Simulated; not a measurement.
## BaPb: pressure and energy above given cell as volume ratio varies

Plane-wave density functional theory, PAW datasets, Gaussian smearing 0.05 eV: equation of state, the given cell scaled in volume with shape and atoms relaxed at each volume. The results are calculated, by an electronic-structure code.

The cell before it is scaled or strained (space group Pm-3m, No. 221):
```
CELL_PARAMETERS angstrom
4.29620 0.00000 0.00000
0.00000 4.29620 0.00000
0.00000 0.00000 4.29620
ATOMIC_POSITIONS crystal
Ba 0.00000 0.00000 0.00000
Pb 0.50000 0.50000 0.50000
```

Settings of every row: paw set soft_2; functional r2SCAN; spin treatment none; moment partition spheres; spin axis none; wave cutoff 500 eV; k mesh 8x8x8; symmetry use detected.

Atom hubbard u: 0 on all atoms.

Limits: no spin-orbit coupling, which can matter with elements this heavy; the cell comes from a prototype or a list of computed structures and needn't be the stable phase.

```csv
row,volume ratio,V (Å³/atom),pressure (GPa),energy above given cell (meV per atom)
1,0.96,38.061,1.246,5.96
2,0.98,38.854,0.591,1.43
3,1,39.647,0,0
4,1.02,40.44,?,?
5,1.04,41.233,-1.007,5.2
6,1.07,42.422,-1.627,15.1
```

Question: what pressure and energy above given cell should row 4 give?

Worked fit of pressure. Take u = (V_r/V)^(2/3) − 1 with V_r = 39.647 Å³ an atom, which is twice the finite (Eulerian) strain; such expansions in the strain, on which the Birch-Murnaghan equation of state is built, carry the rest volume and the bulk modulus. The shown rows have u = 0.02759, 0.01356, 0, -0.02581, -0.0441. Least squares give pressure = 0.0001 + 41.985 × u + 115.35 × u² GPa; a straight line predicts inner rows, each left out in turn, worse (root mean square 0.067 against 0.00046 GPa). All shown rows lie on it to the printed digit. The pressure vanishes at u = -0.0000, or V = 39.65 Å³ an atom, and there the bulk modulus with shape and atoms relaxed is B = −V dP/dV = (2/3)(1 + u) dP/du = 28 GPa. The withheld row has u = -0.01312, so the fit gives 0.0001 + 41.985 × (-0.01312) + 115.35 × (-0.01312)² = -0.531 GPa.

The calculation gave -0.531 GPa. The fit meets it to the printed digit.

Worked fit of energy above given cell. Take u = (V_r/V)^(2/3) − 1 with V_r = 39.647 Å³ an atom, which is twice the finite (Eulerian) strain; such expansions in the strain, on which the Birch-Murnaghan equation of state is built, carry the rest volume and the bulk modulus. The shown rows have u = 0.02759, 0.01356, 0, -0.02581, -0.0441. Least squares give energy above given cell = 0.008 + 0.61 × u + 7779.8 × u² meV per atom; a straight line predicts inner rows, each left out in turn, worse (root mean square 4.5 against 0.031 meV per atom). The rows lie off it by 0.01, -0.02, -0.01, 0.03, -0.01. Its lowest point lies at u = -0.0000, or V = 39.65 Å³ an atom, and the curvature there gives the bulk modulus with shape and atoms relaxed, B = (4/9)(1 + u)² E″(u)/V = 27.9 GPa. The withheld row has u = -0.01312, so the fit gives 0.008 + 0.61 × (-0.01312) + 7779.8 × (-0.01312)² = 1.34 meV per atom.

The calculation gave 1.35 meV per atom. The fit lies 0.01 meV per atom (0.066 % of the column's range) below it, one unit of the last digit.

Time and hardware: 6 of the runs behind this (r2SCAN single point; inputs of 2 atoms) took 2.9 to 15 s of wall time each (median 3.3 s), on 2 threads of Arm Neoverse V2. Launch command: `dft run input.yaml --threads 2 --pin off --max-ram 2662MiB --backend cpu --events-out ev --progress --plain --runs-dir out`. The hosts were shared with other jobs. The program was a development build.
